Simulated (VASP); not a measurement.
# LuP in VASP: one cell, several levels of theory, part 2 of 3

VASP 6.6.1, plane waves, PAW. The steps go on from the part before.

## 3. Single point with r2SCAN

Contents of INCAR:

```
ENCUT = 520.000000
SIGMA = 0.020000
EDIFF = 1.00e-07
ALGO = Normal
METAGGA = R2SCAN
PREC = Accurate
IBRION = -1
ISIF = 2
ISMEAR = -1
NBANDS = 14
NELM = 120
NSW = 0
LASPH = .TRUE.
LCHARG = .TRUE.
LELF = .TRUE.
LWAVE = .FALSE.
LREAL = .FALSE.
```

Contents of KPOINTS:

```
KPOINTS created by Atomic Simulation Environment
0
Gamma
8 8 8
0 0 0
```

Contents of KPOINTS_OPT:

```
special points
6
Reciprocal
0.0000000000 0.0000000000 0.0000000000 1
0.5000000000 0.0000000000 0.5000000000 1
0.5000000000 0.2500000000 0.7500000000 1
0.3750000000 0.3750000000 0.7500000000 1
0.5000000000 0.5000000000 0.5000000000 1
0.6250000000 0.2500000000 0.6250000000 1
```

Contents of POSCAR:

```
Lu P
 1.0000000000000000
    -0.0000000000000000    2.7599572900502949    2.7599572900502949
     2.7599572900502949    0.0000000000000000    2.7599572900502949
     2.7599572900502949    2.7599572900502949   -0.0000000000000000
 Lu  P
   1   1
Cartesian
  0.0000000000000000  0.0000000000000000  0.0000000000000000
  2.7599572900502944  2.7599572900502944  2.7599572900502944
```

Launch:

```sh
> mpirun -np 1 vasp_std
```

Standard output, without the iteration lines:

```text
POSCAR found type information on POSCAR LuP
 POSCAR found :  2 types and       2 ions
 -----------------------------------------------------------------------------
|                                                                             |
|                                                                             |
|     You enforced a specific xc type in the INCAR file but a different       |
|     I HOPE YOU KNOW WHAT YOU ARE DOING!                                     |
|                                                                             |
 -----------------------------------------------------------------------------

 LDA part: xc-table for (None), standard interpolation
 POSCAR, INCAR and KPOINTS ok, starting setup
 FFT: planning ... GRIDC
 FFT: planning ... GRID_SOFT
 FFT: planning ... GRID
 WAVECAR not read
 entering main loop
 Start KPOINTS_OPT (optional k-point list driver)
k-point batch [1-6\6]
```

OSZICAR:

```text
N       E                     dE             d eps       ncg     rms          rms(c)
DAV:   1    -0.733879660116E+00   -0.73388E+00   -0.65415E+03  1182   0.110E+03
DAV:   2    -0.507867644564E+02   -0.50053E+02   -0.47119E+02  1356   0.401E+02
DAV:   3    -0.525763873576E+02   -0.17896E+01   -0.17811E+01  1230   0.532E+01
DAV:   4    -0.525879445424E+02   -0.11557E-01   -0.11542E-01  1132   0.280E+00
DAV:   5    -0.525881909120E+02   -0.24637E-03   -0.24635E-03  1160   0.358E-01    0.272E+01
DAV:   6    -0.506842105784E+02    0.19040E+01   -0.95843E-01  1344   0.196E+01    0.156E+01
DAV:   7    -0.507237424809E+02   -0.39532E-01   -0.38325E-01  1384   0.959E+00    0.326E+00
DAV:   8    -0.507179699961E+02    0.57725E-02   -0.63570E-02  1372   0.191E+00    0.109E+00
DAV:   9    -0.507173129071E+02    0.65709E-03   -0.26086E-03  1266   0.424E-01    0.393E-01
DAV:  10    -0.507170848179E+02    0.22809E-03   -0.96766E-04  1356   0.156E-01    0.961E-02
DAV:  11    -0.507170963807E+02   -0.11563E-04   -0.60953E-05  1284   0.984E-02    0.213E-02
DAV:  12    -0.507171001324E+02   -0.37517E-05   -0.72637E-06  1444   0.247E-02    0.134E-02
DAV:  13    -0.507171019094E+02   -0.17770E-05   -0.33607E-07  1168   0.120E-02    0.400E-03
DAV:  14    -0.507171018834E+02    0.26077E-07   -0.36609E-09   694   0.646E-04
   1 F= -.50717102E+02 E0= -.50717015E+02  d E =-.173901E-03
       N       E                     dE             ncg
DAV:   1     0.473864313539E+02   -0.32309E+04      234
DAV:   2    -0.255492749091E+03   -0.30288E+03      276
DAV:   3    -0.267269525957E+03   -0.11777E+02      246
DAV:   4    -0.267337926938E+03   -0.68401E-01      250
DAV:   5    -0.267339550177E+03   -0.16232E-02      224
DAV:   6    -0.267339576239E+03   -0.26062E-04      292
DAV:   7    -0.267339576671E+03   -0.43184E-06      228
DAV:   8    -0.267339576674E+03   -0.33065E-08      168
```

Parts of OUTCAR:

```text
k-points           NKPTS =     29   k-points in BZ     NKDIM =     29   number of bands    NBANDS=     14

   NELECT =      14.0000    total number of electrons

   dimension x,y,z NGX =    30 NGY =   30 NGZ =   30
   dimension x,y,z NGXF=    60 NGYF=   60 NGZF=   60

  energy-cutoff  :      520.00
  volume of cell :       42.05
      direct lattice vectors                 reciprocal lattice vectors
     0.000000000  2.759957290  2.759957290    -0.181162224  0.181162224  0.181162224
     2.759957290  0.000000000  2.759957290     0.181162224 -0.181162224  0.181162224
     2.759957290  2.759957290  0.000000000     0.181162224  0.181162224 -0.181162224

 k-points in reciprocal lattice and weights: KPOINTS created by Atomic Simulation Env
   0.00000000  0.00000000  0.00000000       0.002
   0.12500000  0.00000000  0.00000000       0.016
   0.25000000  0.00000000  0.00000000       0.016
   0.37500000  0.00000000  0.00000000       0.016
   0.50000000  0.00000000  0.00000000       0.008
   0.12500000  0.12500000  0.00000000       0.012
   0.25000000  0.12500000  0.00000000       0.047
   0.37500000  0.12500000  0.00000000       0.047
[... 21 more k-points ...]

 E-fermi :   4.3141

 k-point     1 :       0.0000    0.0000    0.0000
  band No.  band energies     occupation
      1     -22.8661      2.00000
      2     -22.8661      2.00000
      3     -22.8661      2.00000
      4      -7.1452      2.00000
      5       4.8541      0.00000
      6       4.8541      0.00000
      7       4.8541      0.00000
      8       6.3538      0.00000
      9       6.3538      0.00000
     10       6.3538      0.00000
     11       7.1113      0.00000
     12       7.1113      0.00000
     13       9.6365      0.00000
     14      13.9347      0.00000

 k-point     2 :       0.1250    0.0000    0.0000
  band No.  band energies     occupation
      1     -22.8941      2.00000
      2     -22.8689      2.00000
      3     -22.8689      2.00000
      4      -6.9186      2.00000
      5       3.5386      2.00000
      6       4.0693      1.99999
      7       4.0693      1.99999
      8       6.7108      0.00000
      9       6.7108      0.00000
     10       6.7971      0.00000
     11       8.1667      0.00000
     12       8.1667      0.00000
     13      10.6011      0.00000
     14      14.6370      0.00000

 k-point     3 :       0.2500    0.0000    0.0000
  band No.  band energies     occupation
      1     -22.9607      2.00000
      2     -22.8757      2.00000
      3     -22.8757      2.00000
      4      -6.2981      2.00000
      5       1.6079      2.00000
      6       3.0731      2.00000
      7       3.0731      2.00000
      8       7.2151      0.00000
      9       7.5356      0.00000
     10       7.5356      0.00000
     11      10.1415      0.00000
     12      10.1415      0.00000
     13      12.1757      0.00000
     14      14.9566      0.00000

 k-point     4 :       0.3750    0.0000    0.0000
  band No.  band energies     occupation
      1     -23.0260      2.00000
      2     -22.8825      2.00000
      3     -22.8825      2.00000
      4      -5.4966      2.00000
      5      -0.0060      2.00000
      6       2.4248      2.00000
      7       2.4248      2.00000
      8       7.9435      0.00000
      9       8.7473      0.00000
     10       8.7473      0.00000
     11      11.1975      0.00000
     12      12.0632      0.00000
     13      12.0632      0.00000
     14      14.3961      0.00000

 k-point     5 :       0.5000    0.0000    0.0000
  band No.  band energies     occupation
      1     -23.0527      2.00000
      2     -22.8854      2.00000
      3     -22.8854      2.00000
      4      -5.0539      2.00000
      5      -0.7160      2.00000
      6       2.2036      2.00000
      7       2.2036      2.00000
      8       8.8866      0.00000
      9       9.6383      0.00000
     10       9.6383      0.00000
     11       9.7579      0.00000
     12      12.1781      0.00000
     13      12.1781      0.00000
     14      14.3715      0.00000

 k-point     6 :       0.1250    0.1250    0.0000
  band No.  band energies     occupation
      1     -22.8921      2.00000
      2     -22.8753      2.00000
      3     -22.8753      2.00000
      4      -6.8547      2.00000
      5       3.0084      2.00000
      6       4.2367      1.95919
      7       4.2367      1.95919
      8       5.8947      0.00000
      9       7.2746      0.00000
     10       7.5189      0.00000
     11       7.5189      0.00000
     12       8.3624      0.00000
     13      11.2462      0.00000
     14      14.8749      0.00000

 k-point     7 :       0.2500    0.1250    0.0000
  band No.  band energies     occupation
      1     -22.9409      2.00000
      2     -22.8846      2.00000
      3     -22.8809      2.00000
      4      -6.4001      2.00000
      5       1.7930      2.00000
      6       3.2772      2.00000
      7       3.5538      2.00000
      8       6.0922      0.00000
      9       7.7367      0.00000
     10       8.1509      0.00000
     11       8.9727      0.00000
     12       9.7141      0.00000
     13      12.8700      0.00000
     14      15.2930      0.00000

 k-point     8 :       0.3750    0.1250    0.0000
  band No.  band energies     occupation
      1     -23.0027      2.00000
      2     -22.8914      2.00000
      3     -22.8904      2.00000
      4      -5.7077      2.00000
      5       0.5086      2.00000
      6       2.3973      2.00000
      7       2.8024      2.00000
      8       6.8243      0.00000
      9       8.8680      0.00000
     10       8.9908      0.00000
     11      10.5687      0.00000
     12      11.4148      0.00000
     13      12.1365      0.00000
     14      14.7551      0.00000

 k-point     9 :       0.5000    0.1250    0.0000
  band No.  band energies     occupation
      1     -23.0395      2.00000
      2     -22.9006      2.00000
      3     -22.8918      2.00000
      4      -5.1495      2.00000
      5      -0.3748      2.00000
      6       2.0681      2.00000
      7       2.3491      2.00000
      8       7.9604      0.00000
      9       9.6725      0.00000
     10       9.7348      0.00000
     11      10.2542      0.00000
     12      11.5360      0.00000
     13      12.5175      0.00000
     14      14.3297      0.00000

[... the tables of k-points 10 to 29 left out ...]

  Total        0.0842044      0.0842044      0.0842044     -0.0000000      0.0000000     -0.0000000
  in kB        3.2085470      3.2085470      3.2085470     -0.0000000      0.0000000     -0.0000000
  external PRESSURE =       3.2085470 kB  Pullay stress =       0.0000000 kB

 POSITION                                       TOTAL-FORCE (eV/Angst)
 -----------------------------------------------------------------------------------
      0.00000      0.00000      0.00000        -0.000000     -0.000000     -0.000000
      2.75996      2.75996      2.75996         0.000000      0.000000      0.000000
 -----------------------------------------------------------------------------------
    total drift:                               -0.000000      0.000000      0.000000

  FREE ENERGIE OF THE ION-ELECTRON SYSTEM (eV)
  ---------------------------------------------------
  free  energy   TOTEN  =       -50.7171018834 eV

  energy  without entropy=      -50.7169279820  energy(sigma->0) =      -50.71701493
```

Hardware: 1 MPI rank of Intel Xeon Platinum 8488C, shared host.

The levels at the points of KPOINTS_OPT are read from vasprun.xml.

Band energies at the special points (eV, zero at the top of v, the last band that the electrons fill by count):

```csv
point,v−1,v,c,c+1
Γ,0.00,0.00,1.50,1.50
X,-1.39,-1.39,-0.71,3.40
W,-3.22,-3.22,3.14,3.14
K,-3.50,-2.09,1.28,4.59
L,-2.65,-2.65,4.03,4.78
U,-3.50,-2.09,1.28,4.59
```

r2SCAN: no gap; the band counted as the lowest empty one dips 0.71 eV below the top of the last filled one. The pressure is 0.32 GPa; the forces vanish within 0.01 eV/Å.

The maps below are laid out on this run's own conventional cell (a, b, c = 5.520, 5.520, 5.520 Å).

Density in a lattice plane of the grid's cell (edges 5.52 and 5.52 Å, at 0.000 of the third edge), which holds Lu and P.

Ten even steps from '0' (-0.43 e/Å³) to '9' (3.79 e/Å³):
```
886421112221112221112468
654211112222222221111245
332111111222222211111123
111111111111211111111111
111111111111111111111111
211111111111111111111111
222211111123332111111222
222221111245654211112222
112221112468886421112221
002221112479997421112220
112221112468886421112221
222221111245654211112222
222211111123332111111222
211111111111111111111111
111111111111111111111111
111111111111211111111111
332111111222222211111123
654211112222222221111245
886421112221112221112468
997421112220002221112479
```
Columns run along the first of these edges and rows up along the second, over one cell in 24 and 20 even steps from the bottom left corner. Atoms in the plane (fractional): Lu at (0.00, 0.00), Lu at (0.50, 0.50), P at (0.00, 0.50), P at (0.50, 0.00).

ELF in the same plane.

Ten even steps from ' ' (0.00) to '@' (0.84):
```
    ..--::::++@@@@@@##==--==##@@@@@@++::::--..  
::::--::....==%%@@@@@@%%%%%%@@@@@@%%==....::--::
----::..  ..--##@@@@@@@@@@@@@@@@@@##--..  ..::--
::::........::++##%%@@@@@@@@@@%%##++::........::
++++====--::..::--====++++++====--::..::--====++
@@@@@@%%##++::........::::::........::++##%%@@@@
@@@@@@@@@@##--..  ..::------::..  ..--##@@@@@@@@
%%%%@@@@@@%%==....::--::::::--::....==%%@@@@@@%%
--==##@@@@@@++::::--..      ..--::::++@@@@@@##==
..::**@@@@@@++::----..      ..----::++@@@@@@**::
--==##@@@@@@++::::--..      ..--::::++@@@@@@##==
%%%%@@@@@@%%==....::--::::::--::....==%%@@@@@@%%
@@@@@@@@@@##--..  ..::------::..  ..--##@@@@@@@@
@@@@@@%%##++::........::::::........::++##%%@@@@
++++====--::..::--====++++++====--::..::--====++
::::........::++##%%@@@@@@@@@@%%##++::........::
----::..  ..--##@@@@@@@@@@@@@@@@@@##--..  ..::--
::::--::....==%%@@@@@@%%%%%%@@@@@@%%==....::--::
    ..--::::++@@@@@@##==--==##@@@@@@++::::--..  
    ..----::++@@@@@@**::..::**@@@@@@++::----..  
```
Columns run along the first of these edges and rows up along the second, over one cell in 24 and 20 even steps from the bottom left corner. Atoms in the plane (fractional): Lu at (0.00, 0.00), Lu at (0.50, 0.50), P at (0.00, 0.50), P at (0.50, 0.00).

Both are smooth fields of the valence electrons: close to the nuclei they are not physical.

Maxima of ELF outside the ion cores: 0.84 in the shell around P, 1.0 Å from P.

(Part 2 of 3 ends here.)

Time and hardware: 4 timed runs behind this (inputs of 2 atoms) took 25 s to 2.4 min of wall time each, on one MPI rank of Intel Xeon Platinum 8488C. Among them: r2SCAN single point, 1.9 min. Launch command of the longest: `mpirun -np 1 vasp_ncl`. The machines were shared, so the times are rough.
